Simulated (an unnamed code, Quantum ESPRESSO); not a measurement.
# blue phosphorene, layer by layer, part 4 of 7

Aim: screening, gap and ionisation potential of blue phosphorene against the number of layers.

Quantum ESPRESSO 7.5; plane-wave DFT, PBE, PseudoDojo norm-conserving pseudopotentials; geometry by the unnamed code with PAW datasets.

So far. Step 6 (Electrostatic potential, 1 layer): The slope in the vacuum is 0.100 eV/Å for an applied 0.10 V/Å, as it should be. Step 7 (Bands along a path, 1 layer: no field): Along this path the valence top lies between K and Γ and the conduction bottom between Γ and M.

## (9) Geometry from the unnamed code, 2 layers

Level of this step: plane-wave DFT, PBE-D3(BJ), unnamed-code PAW (unnamed code).

System of this step: blue phosphorene, 2 layers, AA' stacking. The cell holds 4 atoms: 4 P. Cell: a = 3.280 Å, b = 3.280 Å, c = 22.780 Å, α = 90.0°, β = 90.0°, γ = 120.0°. It derives from P. Vacuum lies along c.

File input.yaml:

```yaml
crystal:
  lattice:
    - [3.28, 0.0, 0.0]
    - [-1.64, 2.8405633244, 0.0]
    - [0.0, 0.0, 22.78]
  atoms:
    - { symbol: P, position: [0.6666666667, 0.3333333333, 0.3731343284] }
    - { symbol: P, position: [0.3333333333, 0.6666666667, 0.4275680421] }
    - { symbol: P, position: [0.3333333333, 0.6666666667, 0.5724319579] }
    - { symbol: P, position: [0.6666666667, 0.3333333333, 0.6268656716] }
kpoints:
  mp_grid: { grid: [12, 12, 1] }
hamiltonian:
  xc: pbe
  dispersion: d3bj
scf:
  occupations: { method: fermi_dirac, width: 0.05 }
  convergence: { dr2_threshold: 1.0e-08 }
efield:
  axis: 3
  dipole_correction: true
  ramp_position: 0.97
  ramp_width: 0.04
relax:
  f_tol: 0.01
  cell: { fix: [c, alpha, beta] }
output:
  write_potential: true
  write_density: true
  volumetric_format: npy
```

Launch:

```sh
$ dft run input.yaml --threads 2 --pin off --max-ram 4096MiB --backend cpu --events-out ev --progress --plain --runs-dir out
```

Numbers of over 12 decimals in the logs are rounded to 6 here.

What it wrote:

```text
[...]
Crystal: 4 atoms, lattice volume = 212.242 Å³
Basis set: ecut = 420 eV, 4229 PW (Γ), exchange–correlation on 48×48×320 points (8 copies of the dense FFT grid, shifted against one another)
Bands: 14, of which v1, the nominal top of the filled ones, is band 10 counted from 1 (9 counted from 0)
Symmetry: 6 space group operations
k-points: 19 of 144 (time reversal used)
[...]
SCF iter   1: F=—  HF=-3023.509941 eV  |F-HF|=—  |Δ(HF+E_count)|=         —  Δρ=1.73e-3  dr2=5.02e-2  ethr=1.77e-3  p=-0.000 e·Å  D=-1.83e-5 V/Å  ΔV_dip=0.00 eV  dr2_dipole=1.61e-7  V_vac-E_F(+/−)=4.76/4.76 eV  ⟨swp⟩=9.6  Hψ=2367  notcnv=0
[...]
SCF iter  10: F=-3023.503954 eV  HF=-3023.503954 eV  |F-HF|=1.26e-9  |Δ(HF+E_count)|=   1.16e-9  Δρ=4.10e-7  dr2=1.56e-9  ethr=5.00e-11  p=-0.000 e·Å  D=-2.67e-6 V/Å  ΔV_dip=0.00 eV  dr2_dipole=2.64e-10  V_vac-E_F(+/−)=4.97/4.97 eV  ⟨swp⟩=9.5  Hψ=1830  notcnv=0
SCF 1 converged in 10 iterations: F = -3023.503954 eV  dr2 = 1.56e-9
[...]
relax step   1: F+E_penalty+E_count = -3023.50395398 eV  Δ(F+E_penalty+E_count) = +0.000e0 eV  max|allowed force component| = 3.213e-1 eV/Å  Δτ_max = 0.0000 Å  P = -0.056 GPa  Ω = 212.242 Å³  fix = [c, alpha, beta]  reactions: c +1.107 GPa  (10 SCF iters, accepted)
Crystal: 4 atoms, lattice volume = 209.988 Å³
Basis set: ecut = 420 eV, 4193 PW (Γ), exchange–correlation on 48×48×320 points (8 copies of the dense FFT grid, shifted against one another)
[...]
SCF iter  10: F=-3023.591452 eV  HF=-3023.591452 eV  |F-HF|=6.28e-10  |Δ(HF+E_count)|=   3.53e-9  Δρ=2.51e-7  dr2=6.53e-10  ethr=5.00e-11  p=0.000 e·Å  D=3.07e-6 V/Å  ΔV_dip=-0.00 eV  dr2_dipole=2.52e-10  V_vac-E_F(+/−)=5.06/5.06 eV  ⟨swp⟩=10.5  Hψ=1917  notcnv=0
SCF 2 converged in 10 iterations: F = -3023.591452 eV  dr2 = 6.53e-10
[...]
relax step   2: F+E_penalty+E_count = -3023.59145213 eV  Δ(F+E_penalty+E_count) = -8.750e-2 eV  max|allowed force component| = 7.367e-2 eV/Å  Δτ_max = 0.1950 Å  P = -0.121 GPa  Ω = 209.988 Å³  energy of the carried Pulay correction = +1.092e-4 eV  fix = [c, alpha, beta]  reactions: c +0.233 GPa  (10 SCF iters, accepted)
Crystal: 4 atoms, lattice volume = 207.453 Å³
Basis set: ecut = 420 eV, 4157 PW (Γ), exchange–correlation on 48×48×320 points (8 copies of the dense FFT grid, shifted against one another)
[...]
SCF iter   9: F=-3023.597757 eV  HF=-3023.597757 eV  |F-HF|=3.24e-10  |Δ(HF+E_count)|=  8.64e-10  Δρ=5.15e-7  dr2=3.61e-10  ethr=5.00e-11  p=-0.000 e·Å  D=-7.86e-8 V/Å  ΔV_dip=0.00 eV  dr2_dipole=1.38e-11  V_vac-E_F(+/−)=5.07/5.07 eV  ⟨swp⟩=9.5  Hψ=1815  notcnv=0
SCF 3 converged in 9 iterations: F = -3023.597757 eV  dr2 = 3.61e-10
relax step   3: F+E_penalty+E_count = -3023.59775750 eV  Δ(F+E_penalty+E_count) = -6.305e-3 eV  max|allowed force component| = 1.201e-1 eV/Å  Δτ_max = 0.0541 Å  P = +0.073 GPa  Ω = 207.453 Å³  energy of the carried Pulay correction = +2.335e-4 eV  fix = [c, alpha, beta]  reactions: c -0.032 GPa  (9 SCF iters, accepted)
[...]
relax step   4: F+E_penalty+E_count = -3023.59929914 eV  Δ(F+E_penalty+E_count) = -1.542e-3 eV  max|allowed force component| = 1.219e-1 eV/Å  Δτ_max = 0.0360 Å  P = +0.275 GPa  Ω = 207.316 Å³  energy of the carried Pulay correction = +2.403e-4 eV  fix = [c, alpha, beta]  reactions: c +0.291 GPa  (7 SCF iters, accepted)
[...]
relax step   5: F+E_penalty+E_count = -3023.60084646 eV  Δ(F+E_penalty+E_count) = -1.547e-3 eV  max|allowed force component| = 4.046e-2 eV/Å  Δτ_max = 0.0116 Å  P = +0.115 GPa  Ω = 207.892 Å³  energy of the carried Pulay correction = +2.119e-4 eV  fix = [c, alpha, beta]  reactions: c +0.121 GPa  (8 SCF iters, accepted)
[...]
relax step   6: F+E_penalty+E_count = -3023.60147808 eV  Δ(F+E_penalty+E_count) = -6.316e-4 eV  max|allowed force component| = 3.269e-3 eV/Å  Δτ_max = 0.0228 Å  P = +0.006 GPa  Ω = 208.368 Å³  energy of the carried Pulay correction = +1.885e-4 eV  fix = [c, alpha, beta]  reactions: c +0.014 GPa  (9 SCF iters, accepted)
[...]
relax step   7: F+E_penalty+E_count = -3023.60152201 eV  Δ(F+E_penalty+E_count) = -4.393e-5 eV  max|allowed force component| = 2.926e-3 eV/Å  Δτ_max = 0.0084 Å  P = -0.005 GPa  Ω = 208.401 Å³  energy of the carried Pulay correction = +1.869e-4 eV  fix = [c, alpha, beta]  reactions: c -0.004 GPa  (6 SCF iters, accepted)
[...]
SCF iter   4: F=-3023.601366 eV  HF=-3023.601366 eV  |F-HF|=1.36e-10  |Δ(HF+E_count)|=   1.46e-8  Δρ=1.47e-6  dr2=3.75e-9  ethr=5.00e-11  p=0.000 e·Å  D=6.25e-6 V/Å  ΔV_dip=-0.00 eV  dr2_dipole=1.28e-9  V_vac-E_F(+/−)=5.09/5.09 eV  ⟨swp⟩=10.1  Hψ=2107  notcnv=0
SCF 8 converged in 4 iterations: F = -3023.601366 eV  dr2 = 3.75e-9
  Residual-converged pass: ⟨swp⟩=1.2  Hψ=345  notcnv=0  max |occ|·‖R‖ = 6.9e-9 eV (tolerance 1.0e-8 eV)  dr2=3.75e-9  dr2_onsite=2.62e-11  max |Δocc| = 3.6e-16
relax step   8: F+E_penalty+E_count = -3023.60136647 eV  Δ(F+E_penalty+E_count) = +1.555e-4 eV  max|allowed force component| = 2.884e-3 eV/Å  Δτ_max = 0.0000 Å  P = -0.007 GPa  Ω = 208.401 Å³  fix = [c, alpha, beta]  reactions: c -0.006 GPa  stress off target by 7.12e-3 GPa on what of the cell is left free  SCF on the basis re-selected at this cell (its energy is not comparable with the rows above)  (4 SCF iters)
[...]
WARN: The output density's exchange-correlation potential varies sharply where the density is thin. Do not read a vacuum level from v_tot or v_xc, or from such a field of the output density. On a cell that repeats whose density bears no net charge and no dipole along the vacuum's axis use v_es (v_loc + v_h of the components); under efield.dipole_correction with no amplitude use v_es + v_field, which holds any externa [...]
SCF converged after 4 iterations
Free energy (F): -3023.601366 eV
[...]
Internal energy: -3023.601366 eV  (E = F + TS)
E sigma→0 (E₀):  -3023.601366 eV
Entropy (-TS):   -0.000000 eV (-0.000 meV/atom)
Fermi energy:    -0.545821 eV
Dipole field:    D = -0.000041 V/Å  (p = -0.000047 e·Å, saw-weighted, corrected)
Work function:   Φ+ = 5.0935 eV   Φ− = 5.0926 eV
[...]
--- Forces (eV/Å), atoms counted from 1 ---
  atom   1  P      0.00000000     0.00000000     0.00200278
  atom   2  P      0.00000000    -0.00000000    -0.00288097
  atom   3  P      0.00000000    -0.00000000     0.00288302
  atom   4  P      0.00000000     0.00000000    -0.00199321
  max |Σ_I F_I| component: 1.16e-5 eV/Å
--- Stress (GPa, compression-positive) ---
       -0.007122       0.000000       0.000000
        0.000000      -0.007122      -0.000000
        0.000000       0.000000      -0.006059
  P = ⅓ Tr σ = -0.0068 GPa (-0.068 kbar)
--- Band table (eV; the first three rows and the last of 19) ---
  k-point 0: bands = [... 6 lower, -1.6555, -1.6453, -1.6453, -1.6277, 2.3621, 2.3621, 2.3722, 2.3917]
  k-point 1: bands = [... 6 lower, -2.4674, -1.9140, -1.9032, -1.5659, 2.0476, 2.0940, 2.6867, 2.7207]
  k-point 2: bands = [... 6 lower, -2.4684, -2.4570, -2.2783, -1.4229, 1.3372, 1.4214, 3.3261, 3.3792]
  k-point 18: bands = [... 6 lower, -3.6308, -3.4098, -3.3394, -3.1500, 0.3210, 0.6233, 3.5127, 3.5919]
--- Relaxed structure (7 steps of the walk, 7 accepted, 1 SCFs on fresh bases) ---
[...]
cell:  # Å, volume = 208.4008 Å³
    - [3.250180, 0, 0]
    - [-1.625090, 2.814739, 0]
    - [0, 0, 22.78]
  atoms:
    - { symbol: P, position: [0.666667, 0.333333, 0.359263] }
    - { symbol: P, position: [0.333333, 0.666667, 0.413981] }
    - { symbol: P, position: [0.333333, 0.666667, 0.586019] }
    - { symbol: P, position: [0.666667, 0.333333, 0.640737] }
```

It took 34 s on 2 threads of Arm Neoverse N1, shared host; peak memory 0.39 GiB.

Relaxation path:

| step | energy less that of the first step (eV) | largest force component (eV/Å) | pressure (GPa) | volume (Å³) |
| --- | --- | --- | --- | --- |
| 1 | 0.0000 | 0.3213 | -0.06 | 212.24 |
| 2 | -0.0875 | 0.0737 | -0.12 | 209.99 |
| 3 | -0.0938 | 0.1201 | 0.07 | 207.45 |
| 4 | -0.0953 | 0.1219 | 0.28 | 207.32 |
| 5 | -0.0969 | 0.0405 | 0.12 | 207.89 |
| 6 | -0.0975 | 0.0033 | 0.01 | 208.37 |
| 7 | -0.0976 | 0.0029 | 0.00 | 208.40 |
| 8* | -0.0974 | 0.0029 | -0.01 | 208.40 |

Relaxation steps marked * repeat the geometry before them on a plane-wave basis chosen anew for their cell, so energy and pressure can jump there.

| cell as run | before | after | change |
| --- | --- | --- | --- |
| a (Å) | 3.280 | 3.250 | -0.9 % |
| b (Å) | 3.280 | 3.250 | -0.9 % |

The atoms that moved most (Å, along periodic axes as changes of fractional coordinates times the final cell, across vacuum about the mean position):

| atom | dx | dy | dz | length |
| --- | --- | --- | --- | --- |
| P1 | 0.000 | 0.000 | -0.316 | 0.316 |
| P4 | 0.000 | 0.000 | 0.316 | 0.316 |
| P3 | 0.000 | 0.000 | 0.310 | 0.310 |
| P2 | 0.000 | 0.000 | -0.310 | 0.310 |

The relaxed structure:

```xyz
4
Lattice="3.2502 0.0000 0.0000 -1.6251 2.8147 0.0000 0.0000 0.0000 22.7800" Properties=species:S:1:pos:R:3
P     1.6251    0.9382    8.1840
P     0.0000    1.8765    9.4305
P     0.0000    1.8765   13.3495
P     1.6251    0.9382   14.5960
```

Read from the output:

- free energy: -3023.6014 eV
- Fermi energy: -0.5458 eV
- gap by band count: 1.523 eV
- dipole along the normal: -4.71e-5 e·Å
- vacuum level at the upper face over a Fermi level inside the gap: 5.094 eV
- vacuum level at the lower face over a Fermi level inside the gap: 5.093 eV

## (10) Ground state, 2 layers: no field

Level of this step: plane-wave DFT, PBE, PseudoDojo norm-conserving pseudopotentials (Quantum ESPRESSO 7.5).

File n2.f0.in:

```
&control
  prefix = 'n2.f0'
  outdir = './out'
  pseudo_dir = './pseudo'
  calculation = 'scf'
  tprnfor = .true.
  tefield = .true.
  dipfield = .true.
/
&system
  ibrav = 0
  nat = 4
  ntyp = 1
  ecutwfc = 36
  ecutrho = 144
  occupations = 'smearing'
  smearing = 'fd'
  degauss = 0.004
  edir = 3
  emaxpos = 0.97
  eopreg = 0.04
  eamp = 0.0
  nbnd = 14
/
&electrons
  conv_thr = 1e-09
  mixing_beta = 0.4
  electron_maxstep = 120
  mixing_mode = 'plain'
/
ATOMIC_SPECIES
  P   30.9738  P.dojo-sr-pbe-0.4.1-standard.upf
CELL_PARAMETERS angstrom
  3.25018040598248 -0.00000000000000 0.00000000000000
  -1.62509020299124 2.81473879846324 -0.00000000000000
  0.00000000000000 -0.00000000000000 22.78000000000000
ATOMIC_POSITIONS crystal
  P   0.666666666667 0.333333333333 0.359262689481
  P   0.333333333333 0.666666666667 0.413981101295
  P   0.333333333333 0.666666666667 0.586018900481
  P   0.666666666667 0.333333333333 0.640737308743
K_POINTS automatic
  12 12 1 0 0 0
```

Launch:

```sh
$ OMP_NUM_THREADS=1 mpirun -n 2 pw.x -nk 2 -in n2.f0.in > n2.f0.out
```

What it wrote:

```text
[banner, memory and clock lines left out]
Program PWSCF v.7.5 starts
[...]
number of electrons       =        20.00
     number of Kohn-Sham states=           14
     kinetic-energy cutoff     =      36.0000  Ry
     charge density cutoff     =     144.0000  Ry
[...]
number of k points=    74  Fermi-Dirac smearing, width (Ry)=  0.0040
[...]
Dense  grid:    41055 G-vectors     FFT dimensions: (  24,  24, 180)
[...]
negative rho (up, down):  1.503E-04 0.000E+00
[...]
Starting wfcs are   16 randomized atomic wfcs
[...]
negative rho (up, down):  8.166E-05 0.000E+00
[...]
estimated scf accuracy    <       0.06400334 Ry
[...]
negative rho (up, down):  9.391E-06 0.000E+00
[...]
estimated scf accuracy    <       0.01797679 Ry
[...]
negative rho (up, down):  1.893E-06 0.000E+00
[...]
estimated scf accuracy    <       0.00052507 Ry
[...]
negative rho (up, down):  3.186E-07 0.000E+00
[...]
estimated scf accuracy    <       0.00042759 Ry
[...]
negative rho (up, down):  2.188E-07 0.000E+00
[...]
estimated scf accuracy    <       0.00003017 Ry
[...]
estimated scf accuracy    <       0.00000836 Ry
[...]
estimated scf accuracy    <       0.00000546 Ry
[...]
estimated scf accuracy    <       0.00000124 Ry
[...]
estimated scf accuracy    <       0.00000015 Ry
[...]
estimated scf accuracy    <       0.00000005 Ry
[...]
estimated scf accuracy    <       0.00000001 Ry
[...]
Total length         41.3260 bohr
[...]
estimated scf accuracy    <          1.4E-09 Ry
[...]
Computed dipole along edir(3) :
        Dipole               -0.0000 Ry au,         -0.0001 Debye
        Dipole field         -0.0000 Ry au,
        Potential amp.        0.0000 Ry
        Total length         41.3260 bohr
[...]
the Fermi energy is    -0.5447 ev
!    total energy              =     -55.39092524 Ry
     estimated scf accuracy    <          1.3E-10 Ry
     smearing contrib. (-TS)   =      -0.00000002 Ry
     internal energy E=F+TS    =     -55.39092522 Ry
[...]
one-electron contribution =    -385.76235157 Ry
     hartree contribution      =     196.69390363 Ry
     xc contribution           =     -16.32369646 Ry
     ewald contribution        =     150.00121918 Ry
     electric field correction =       0.00000000 Ry
     convergence has been achieved in  13 iterations
[...]
Total force =     0.004139     Total SCF correction =     0.000035
[...]
```

This step gave:

* free energy: -753.6319 eV
* Fermi energy: -0.5447 eV
* dipole along the normal: -2.08e-5 e·Å
* valence top, on the run's zero: -1.341 eV
* conduction bottom, on the run's zero: 0.1851 eV
* gap by band count: 1.526 eV

## (11) Potential by pp.x, 2 layers

File n2.f0.pot.in:

```
&inputpp
  prefix = 'n2.f0'
  outdir = './out'
  filplot = 'n2.f0.pot.dat'
  plot_num = 11
/
```

Launch:

```sh
$ OMP_NUM_THREADS=1 mpirun -n 2 pp.x -in n2.f0.pot.in > n2.f0.pot.out
```

This step gave:

- slope of the potential above: 7.02e-5 eV/Å
- upper vacuum line continued to the top atoms, over the valence top: 5.880 eV
- slope of the potential below: -4.99e-5 eV/Å
- lower vacuum line continued to the bottom atoms, over the valence top: 5.880 eV
- vacuum level at the upper face over the valence top of the mesh: 5.880 eV
- vacuum level at the lower face over the valence top of the mesh: 5.880 eV

## (12) Self-consistent run, 2 layers: field 0.1 V/Å

n2.f1.in, as its differences from the input of step 10:

```diff
@@ -1,3 +1,3 @@
 &control
-  prefix = 'n2.f0'
+  prefix = 'n2.f1'
   outdir = './out'
@@ -21,3 +21,3 @@
   eopreg = 0.04
-  eamp = 0.0
+  eamp = 0.00194469
   nbnd = 14
@@ -29,2 +29,3 @@
   mixing_mode = 'plain'
+  startingpot = 'file'
 /
```

Launch:

```sh
$ cp -r out/n2.f0.save out/n2.f1.save
$ OMP_NUM_THREADS=1 mpirun -n 2 pw.x -nk 2 -in n2.f1.in > n2.f1.out
```

What it wrote:

```text
[banner, memory and clock lines left out]
Program PWSCF v.7.5 starts
[...]
number of electrons       =        20.00
     number of Kohn-Sham states=           14
     kinetic-energy cutoff     =      36.0000  Ry
     charge density cutoff     =     144.0000  Ry
[...]
number of k points=    74  Fermi-Dirac smearing, width (Ry)=  0.0040
[...]
Dense  grid:    41055 G-vectors     FFT dimensions: (  24,  24, 180)
     The initial density is read from file :
[...]
Starting wfcs are   16 randomized atomic wfcs
[...]
estimated scf accuracy    <       0.00563094 Ry
[...]
estimated scf accuracy    <       0.02033227 Ry
[...]
estimated scf accuracy    <       0.00012999 Ry
[...]
estimated scf accuracy    <       0.00010288 Ry
[...]
estimated scf accuracy    <       0.00001234 Ry
[...]
estimated scf accuracy    <       0.00000297 Ry
[...]
estimated scf accuracy    <       0.00000002 Ry
[...]
estimated scf accuracy    <          3.3E-09 Ry
[...]
estimated scf accuracy    <          2.0E-09 Ry
[...]
Computed dipole along edir(3) :
        Dipole                0.0723 Ry au,          0.1837 Debye
        Dipole field          0.0006 Ry au,
        E field amplitude [Ha a.u.]:  1.9447E-03
        Potential amp.        0.1074 Ry
        Total length         41.3260 bohr
[...]
the Fermi energy is    -0.5348 ev
!    total energy              =     -55.39106562 Ry
     estimated scf accuracy    <          1.9E-10 Ry
     smearing contrib. (-TS)   =      -0.00000003 Ry
     internal energy E=F+TS    =     -55.39106559 Ry
[...]
one-electron contribution =    -385.76176676 Ry
     hartree contribution      =     196.69337372 Ry
     xc contribution           =     -16.32365731 Ry
     ewald contribution        =     150.00121918 Ry
     electric field correction =      -0.00023443 Ry
     convergence has been achieved in  10 iterations
[...]
Total force =     0.004144     Total SCF correction =     0.000040
[...]
```

This step gave:

```
free energy                          : -753.6338 eV
Fermi energy                         : -0.5348 eV
dipole along the normal              : 0.03825 e·Å
valence top, on the run's zero       : -1.320 eV
conduction bottom, on the run's zero : 0.1845 eV
gap by band count                    : 1.505 eV
```

## (13) Electrostatic potential, 2 layers

File n2.f1.pot.in:

```
&inputpp
  prefix = 'n2.f1'
  outdir = './out'
  filplot = 'n2.f1.pot.dat'
  plot_num = 11
/
```

Launch:

```sh
$ OMP_NUM_THREADS=1 mpirun -n 2 pp.x -in n2.f1.pot.in > n2.f1.pot.out
```

Numbers from this step:

- slope of the potential above: 0.1001 eV/Å
- upper vacuum line continued to the top atoms, over the valence top: 5.817 eV
- slope of the potential below: 0.09994 eV/Å
- lower vacuum line continued to the bottom atoms, over the valence top: 5.932 eV

The slope in the vacuum is 0.100 eV/Å for an applied 0.10 V/Å, as it should be.

[end of part 4 of 7]

[Logs are printed without paths, hosts, clocks, repeated set-up lines and the standing remarks that a program may print on its own settings, such as how far it seeks lower states.]

[Hosts, paths, dates, database ids (printed as entryN), source tags and the programs' standing remarks are cut or masked in the printed files.]

[Maps of the electrostatic potential energy from the unnamed code leave out the sawtooth potential of an applied field or a dipole correction, so their vacuum need not be flat; planar profiles and work functions include it.]
